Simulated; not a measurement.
## Equation of state of tantalum, fcc

These are results of DFT, LDA (PW92), plane waves (420 eV) with PAW, scalar-relativistic, not measurements. (PAW data from PBE, frozen cores regenerated.)

The cell is scaled uniformly from the relaxed one, with fractional coordinates and shape fixed. Energies are extrapolated to zero smearing, pressures are those at the given smearing. Magnetic state: spin not included.

```csv
V (Å³/atom),E − E₀ (meV/atom),P (GPa)
15.627,203.5,34.01
16.337,84.3,20.55
17.048,19.5,9.38
17.758,-0.1,0.11
18.468,17.9,-7.57
19.178,66.8,-13.93
19.889,141.3,-19.19
```

Question: Fit a third-order Birch-Murnaghan equation.

Answer: V₀ = 17.75 Å³/atom, B₀ = 210 GPa, B₀′ = 3.7.

Time and hardware: 7 timed runs behind this took 0.6 to 0.98 s of wall time each (median 0.71 s), on 2 threads of Arm Neoverse V2. The hosts were shared, and the program was a development build.
